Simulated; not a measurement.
Theory: DFT PBE, scalar-relativistic, plane waves, PAW. Settings: cutoff 420 eV, Γ-centred meshes spaced at most about 0.3 Å⁻¹, and about 0.25 Å⁻¹ or finer for metals (2π included), Gaussian smearing. No spin polarisation.

Temperature and zero-point effects are left out.

Task: Which of these relaxed structures of Zn4SO3 is the lowest in energy?
A.

Space group P-4m2 (No. 115). a = 3.459 Å, b = 3.459 Å, c = 9.351 Å, α = 90.00°, β = 90.00°, γ = 90.00°
```csv
atom,site,symmetry,x,y,z
Zn,2g,2mm.,0.5000,0.0000,0.6117
Zn,2g,2mm.,0.0000,0.5000,0.8392
S,1b,-4m2,0.5000,0.5000,0.0000
O,2e,2mm.,0.0000,0.0000,0.7239
O,1c,-4m2,0.5000,0.5000,0.5000
```

B.

Space group P4/mmm (No. 123). a = 3.324 Å, b = 3.324 Å, c = 8.692 Å, α = 90.00°, β = 90.00°, γ = 90.00°
```csv
atom,site,symmetry,x,y,z
Zn,2g,4mm,0.0000,0.0000,0.7744
Zn,1c,4/mmm,0.5000,0.5000,0.0000
Zn,1d,4/mmm,0.5000,0.5000,0.5000
S,1b,4/mmm,0.0000,0.0000,0.5000
O,1a,4/mmm,0.0000,0.0000,0.0000
O,2h,4mm,0.5000,0.5000,0.2321
```

Result: A. The other, B, lies 246 meV/atom higher. Counting O or S atoms around Zn (for each partner element, those within 1.25 times its shortest distance or 1.15 times the sum of covalent radii, where it is the nearest in units of that sum or under 1.3; a plus sign parts groups by distance over the sum of covalent radii; a slash parts the counts of unlike sites): A has Zn 4; B has Zn 2+4/4+2. Both come from invented guesses. Shaken at random and relaxed again, A came back.

Cells without such a test can be saddle points. Some types were kept out of the candidates beforehand, so the set may lack a known form.
